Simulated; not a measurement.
# BiS (P1): convergence with smearing width

Aim: find how far smearing width must go before the results for BiS settle, at PBE. This setting moves, with any that are tied to it; all else stays.

Program: an electronic-structure code. These are calculated values, not measurements. Logs are shortened: lines on timing, memory, paths and dates and some standing lists are left out, and cuts for length are marked.

## (1) The cell of the first run

The typed cell holds 2 atoms: a = 4.003 Å, b = 4.003 Å, c = 4.003 Å, α = 90.00°, β = 90.00°, γ = 90.00°.

The cell was built by a generator and needn't be a form met in nature.

The cell isn't the ideal one: atoms moved at random, drawn with an rms of 0.05 Å.

## (2) With smearing width 0.3 eV

Input file input.yaml:

```yaml
crystal:
  lattice:
    - [4.00294434, 0.0, 0.0]
    - [0.0, 4.00294434, 0.0]
    - [0.0, 0.0, 4.00294434]
  atoms:
    - { symbol: Bi, position: [0.490262, 0.490246, 0.498221] }
    - { symbol: S, position: [-0.000493, -0.002053, 0.004441] }
hamiltonian:
  xc: pbe
  pseudopotentials: { kind: nc, source: spms }
kpoints:
  mp_grid: { grid: [5, 5, 5] }
scf:
  occupations: { method: fermi_dirac, width: 0.3 }
output:
  forces: true
  stress: true
  eigenvalues: true
```

Potentials or basis: SPMS NC.

The run is started by

```
> dft run input.yaml --threads 2 --pin off --max-ram 5632MiB --backend cpu --events-out ev --progress --plain --runs-dir out
```

Wall time 3.9 s (2 threads of Arm Neoverse V1, shared host); peak memory 0.33 GiB.

What came out:

```
Free energy            : -2387.3437 eV
Pressure               : -10.2 GPa
Largest force          : 0.112 eV/Å
Band gap on the k mesh : none (metal or under the smearing width)
```

## (3) With smearing width 0.2 eV

input.yaml, as its differences from that of step 2:

```diff
@@ -14,3 +14,3 @@
 scf:
-  occupations: { method: fermi_dirac, width: 0.3 }
+  occupations: { method: fermi_dirac, width: 0.2 }
 output:
```

Potentials or basis: SPMS NC.

The run is started by

```
> dft run input.yaml --threads 2 --pin off --max-ram 5632MiB --backend cpu --events-out ev --progress --plain --runs-dir out
```

Run time: 3.7 s. Hardware: 2 threads of Arm Neoverse V1, shared host; peak memory 0.33 GiB.

Results:

- Free energy: -2387.2107 eV
- Pressure: -10.5 GPa
- Largest force: 0.114 eV/Å
- Band gap on the k mesh: none (metal or under the smearing width)

## (4) With smearing width 0.15 eV

input.yaml, as its differences from that of step 3:

```diff
@@ -14,3 +14,3 @@
 scf:
-  occupations: { method: fermi_dirac, width: 0.2 }
+  occupations: { method: fermi_dirac, width: 0.15 }
 output:
```

The run is started by

```
> dft run input.yaml --threads 2 --pin off --max-ram 5632MiB --backend cpu --events-out ev --progress --plain --runs-dir out
```

Run time: 3.7 s. Hardware: 2 threads of Arm Neoverse V1, shared host; peak memory 0.33 GiB.

What came out:

```
Free energy            : -2387.1573 eV
Pressure               : -10.6 GPa
Largest force          : 0.114 eV/Å
Band gap on the k mesh : none (metal or under the smearing width)
```

## (5) With smearing width 0.1 eV

input.yaml, as its differences from that of step 4:

```diff
@@ -14,3 +14,3 @@
 scf:
-  occupations: { method: fermi_dirac, width: 0.15 }
+  occupations: { method: fermi_dirac, width: 0.1 }
 output:
```

The run is started by

```
> dft run input.yaml --threads 2 --pin off --max-ram 5632MiB --backend cpu --events-out ev --progress --plain --runs-dir out
```

Wall time 3.7 s (2 threads of Arm Neoverse V1, shared host); peak memory 0.33 GiB.

Results:

* Free energy: -2387.1101 eV
* Pressure: -10.7 GPa
* Largest force: 0.113 eV/Å
* Band gap on the k mesh: none (metal or under the smearing width)

## (6) With smearing width 0.05 eV

input.yaml, as its differences from that of step 5:

```diff
@@ -14,3 +14,3 @@
 scf:
-  occupations: { method: fermi_dirac, width: 0.1 }
+  occupations: { method: fermi_dirac, width: 0.05 }
 output:
```

Potentials or basis: SPMS NC.

The run is started by

```
> dft run input.yaml --threads 2 --pin off --max-ram 5632MiB --backend cpu --events-out ev --progress --plain --runs-dir out
```

It took 3.8 s on 2 threads of Arm Neoverse V1, shared host; peak memory 0.33 GiB.

Results (log left out):

| Item | Value |
| --- | --- |
| Free energy | -2387.0701 eV |
| Pressure | -10.7 GPa |
| Largest force | 0.111 eV/Å |
| Band gap on the k mesh | none (metal or under the smearing width) |

## (7) With smearing width 0.025 eV

input.yaml, as its differences from that of step 6:

```diff
@@ -14,3 +14,3 @@
 scf:
-  occupations: { method: fermi_dirac, width: 0.05 }
+  occupations: { method: fermi_dirac, width: 0.025 }
 output:
```

The run is started by

```
> dft run input.yaml --threads 2 --pin off --max-ram 5632MiB --backend cpu --events-out ev --progress --plain --runs-dir out
```

Wall time 3.8 s (2 threads of Arm Neoverse V1, shared host); peak memory 0.33 GiB.

It converged, with:

```yaml
Free_energy: -2387.0554 eV
Pressure: -10.9 GPa
Largest_force: 0.108 eV/Å
Band_gap_on_the_k_mesh: none (metal or under the smearing width)
```

## (8) With smearing width 0.01 eV

input.yaml, as its differences from that of step 7:

```diff
@@ -14,3 +14,3 @@
 scf:
-  occupations: { method: fermi_dirac, width: 0.025 }
+  occupations: { method: fermi_dirac, width: 0.01 }
 output:
```

The run is started by

```
> dft run input.yaml --threads 2 --pin off --max-ram 5632MiB --backend cpu --events-out ev --progress --plain --runs-dir out
```

Wall time 3.9 s (2 threads of Arm Neoverse V1, shared host); peak memory 0.33 GiB.

Results (log left out):

| Item | Value |
| --- | --- |
| Free energy | -2387.0500 eV |
| Pressure | -11.0 GPa |
| Largest force | 0.107 eV/Å |
| Band gap on the k mesh | none (metal or under the smearing width) |

## (9) With smearing width 0.005 eV

input.yaml, as its differences from that of step 8:

```diff
@@ -14,3 +14,3 @@
 scf:
-  occupations: { method: fermi_dirac, width: 0.01 }
+  occupations: { method: fermi_dirac, width: 0.005 }
 output:
```

Potentials or basis: SPMS NC.

The run is started by

```
> dft run input.yaml --threads 2 --pin off --max-ram 5632MiB --backend cpu --events-out ev --progress --plain --runs-dir out
```

Output:

```text
Warning: RAYON_NUM_THREADS=2 ignored (pool sized by the plan → 2); use --threads N
Engine: dft, aarch64-unknown-linux-gnu
Pseudopotentials: kind: nc
Pseudopotential: Bi, nc, valence charge 15, recommended cutoff 517.016338673772 eV (normal), Bi.nc.paw
Pseudopotential: S, nc, valence charge 6, recommended cutoff 544.22772491976 eV (normal), S.nc.paw
Functional definition: PBE
  parameter kappa = 0.804
  parameter beta = 0.06672455060314922
  exchange = pbe_x(kappa = kappa, mu = beta*pi^2/3)
  correlation = pbe_c(beta = beta)
Crystal: 2 atoms, lattice volume = 64.141 Å³
Basis set: ecut = 544.22772491976 eV, 1839 PW (Γ), exchange–correlation on 64×64×64 points (8 copies of the dense FFT grid, shifted against one another)
Bands: 15, of which v1, the nominal top of the filled ones, is band 11 counted from 1 (10 counted from 0)
Symmetry: 1 space group operations
Space group: P1 (ITA 1), of the structure as read, at distance tolerance 4.0e-5 Å
k-points: 63 of 125 (time reversal used)
Non-local potential: Bi, projectors of the file, l = 0: 2, l = 1: 2, l = 2: 2
Non-local potential: S, projectors of the file, l = 0: 2, l = 1: 2, l = 2: 2
Initial density: superposition of atomic densities (chi_scale 0.1, normalization cell, long waves kept (reshape's long-wave potential 0.00 eV rms))
Initial wavefunctions: pseudopotential atomic-orbital guess
Functional: x = pbe(κ = 0.804, μ = 0.2195149727645171), c = pbe(β = 0.06672455060314922)
SCF iter   1: F=—  HF=-2387.206511 eV  |F-HF|=—  |Δ(HF+E_count)|=         —  Δρ=2.28e-2  dr2=8.80e-1  ethr=3.10e-3  ⟨swp⟩=6.5  Hψ=5724  notcnv=0
preconditioner: auto → Resta (q_TF=auto, 2.265 Å⁻¹)  ε∞=3.6  [insulator: Δε(μ)=0.050 eV  Ē_g=9.490 eV  σ=0.005 eV  W_gap=0.60  n_scr=18 (ndim 8)  ℏωp=15.4 eV  f_vac=0.000  D(μ)=17.54/eV (n_scr^D=388)  ε∞_Penn≈3.6]
SCF iter   2: F=—  HF=-2387.060265 eV  |F-HF|=—  |Δ(HF+E_count)|=   1.46e-1  Δρ=1.22e-2  dr2=1.00e-1  ethr=3.10e-3  ⟨swp⟩=2.7  Hψ=1707  notcnv=0  defer=28
preconditioner: auto → Kerker (q_TF=auto, 2.265 Å⁻¹)  [metal: Δε(μ)=0.002 eV  Ē_g=9.302 eV  σ=0.005 eV  W_gap=0.09  n_scr=18 (ndim 8)  ℏωp=15.4 eV  f_vac=0.000  D(μ)=15.49/eV (n_scr^D=304)]
SCF iter   3: F=—  HF=-2387.053033 eV  |F-HF|=—  |Δ(HF+E_count)|=   7.23e-3  Δρ=6.57e-3  dr2=3.77e-2  ethr=4.78e-4  ⟨swp⟩=2.0  Hψ=1122  notcnv=0  defer=32
SCF iter   4: F=—  HF=-2387.049345 eV  |F-HF|=—  |Δ(HF+E_count)|=   3.69e-3  Δρ=3.02e-3  dr2=6.08e-3  ethr=1.79e-4  ⟨swp⟩=2.0  Hψ=1151  notcnv=0  defer=32
SCF iter   5: F=—  HF=-2387.048618 eV  |F-HF|=—  |Δ(HF+E_count)|=   7.27e-4  Δρ=7.87e-4  dr2=4.56e-4  ethr=2.89e-5  ⟨swp⟩=3.0  Hψ=1505  notcnv=0  defer=32
SCF iter   6: F=—  HF=-2387.048607 eV  |F-HF|=—  |Δ(HF+E_count)|=   1.09e-5  Δρ=1.69e-4  dr2=4.67e-5  ethr=2.17e-6  ⟨swp⟩=2.1  Hψ=1504  notcnv=0  defer=32
SCF iter   7: F=—  HF=-2387.048601 eV  |F-HF|=—  |Δ(HF+E_count)|=   6.35e-6  Δρ=5.87e-5  dr2=7.26e-6  ethr=2.22e-7  ⟨swp⟩=1.0  Hψ=947  notcnv=0  defer=32
SCF iter   8: F=-2387.048600 eV  HF=-2387.048600 eV  |F-HF|=2.68e-8  |Δ(HF+E_count)|=   1.10e-6  Δρ=5.19e-6  dr2=3.84e-8  ethr=4.76e-10  ⟨swp⟩=8.7  Hψ=5446  notcnv=0
SCF 1 converged in 8 iterations: F = -2387.048600 eV  dr2 = 3.84e-8
SCF converged after 8 iterations
Free energy (F): -2387.048600 eV
Harris-Foulkes:  -2387.048600 eV  (|F-HF|=2.68e-8)
Internal energy: -2387.047260 eV  (E = F + TS)
E sigma→0 (E₀):  -2387.047930 eV
Entropy (-TS):   -0.001340 eV (-0.670 meV/atom)
Fermi energy:    7.098120 eV
--- Per-component energies (eV) ---
  E_band       = -146.645502
  E_kinetic    = 956.020579
  E_local      = -1274.824794  (includes V_loc(G=0)·N_el)
  E_nonlocal   = -332.877823
  E_hartree    = 448.060994
  E_xc         = -591.971797
  E_vxc        = -391.087306  (∫ρ·V_xc dr)
  E_ewald      = -1591.454418
  E_smearing   = -0.001340  (= −TS)
  E_closure    = -0.000000  (closes the sum)
  Σ components = -2387.048600   (vs F -2387.048600, Δ=0.00e0)
--- Forces (eV/Å), atoms counted from 1 ---
  atom   1  Bi    -0.07419890    -0.06138852    -0.04932066
  atom   2  S      0.07419013     0.06138098     0.04931455
  max |Σ_I F_I| component: 8.77e-6 eV/Å
--- Stress (GPa, compression-positive) ---
      -11.014345      -0.005432      -0.004422
       -0.005432     -10.980510      -0.003730
       -0.004422      -0.003730     -10.954364
  P = ⅓ Tr σ = -10.9831 GPa (-109.831 kbar)
--- Band table (eV; the first three rows and the last of 63) ---
  k-point 0: bands = ["-16.4944", "-16.4933", "-16.4469", "-16.4465", "-16.4461", "-5.8659", "-2.8233", "5.0348", "5.0379", "5.0391", "9.7013", "9.7062", "9.7176", "11.7244", "11.7299"]
  k-point 1: bands = ["-16.4931", "-16.4835", "-16.4498", "-16.4494", "-16.4458", "-5.6157", "-3.0847", "4.8005", "5.2783", "5.2811", "8.0983", "9.2819", "9.2901", "12.0575", "13.3023"]
  k-point 2: bands = ["-16.4925", "-16.4659", "-16.4545", "-16.4540", "-16.4454", "-4.9741", "-3.7721", "4.9432", "5.8026", "5.8120", "6.1348", "8.4560", "8.4584", "13.0454", "14.8008"]
  k-point 62: bands = ["-16.4771", "-16.4589", "-16.4573", "-16.4567", "-16.4521", "-4.6968", "-3.5722", "3.8795", "4.5306", "5.1817", "7.2632", "7.7834", "8.9565", "14.6743", "14.8647"]
```

Wall time 4 s (2 threads of Arm Neoverse V1, shared host); peak memory 0.33 GiB.

What came out:

| Property | Result |
| --- | --- |
| Free energy | -2387.0486 eV |
| Pressure | -11.0 GPa |
| Largest force | 0.108 eV/Å |
| Band gap on the k mesh | none (metal or under the smearing width) |

## (10) The series at a glance

| smearing width | energy less the tightest run, at zero smearing (meV/atom) | pressure (GPa) | largest force (eV/Å) | SCF cycles | CPU time (s) | peak memory (GiB) |
| --- | --- | --- | --- | --- | --- | --- |
| 0.3 eV | -31.94 | -10.16 | 0.112 | 7 | 7.6 | 0.33 |
| 0.2 eV | -24.39 | -10.52 | 0.114 | 7 | 7.3 | 0.33 |
| 0.15 eV | -17.13 | -10.60 | 0.114 | 7 | 7.2 | 0.33 |
| 0.1 eV | -8.96 | -10.65 | 0.113 | 7 | 7.2 | 0.33 |
| 0.05 eV | -2.50 | -10.74 | 0.111 | 8 | 7.5 | 0.33 |
| 0.025 eV | -0.90 | -10.89 | 0.108 | 8 | 7.5 | 0.33 |
| 0.01 eV | -0.31 | -10.97 | 0.107 | 8 | 7.7 | 0.33 |
| 0.005 eV | 0.00 | -10.98 | 0.108 | 8 | 7.8 | 0.33 |

Against the tightest run, the energy stays within 1 meV/atom from 0.025 eV on; the pressure stays within 0.1 GPa from 0.025 eV on; the largest force stays within 0.005 eV/Å from 0.05 eV on. Narrower smearing needs a denser k mesh, so at a fixed mesh the narrowest width isn't the most accurate. The tightest run that finished is the yardstick and may itself not be fully converged.

Caveats: spin-orbit coupling is left out, which moves the levels of the heavy elements.
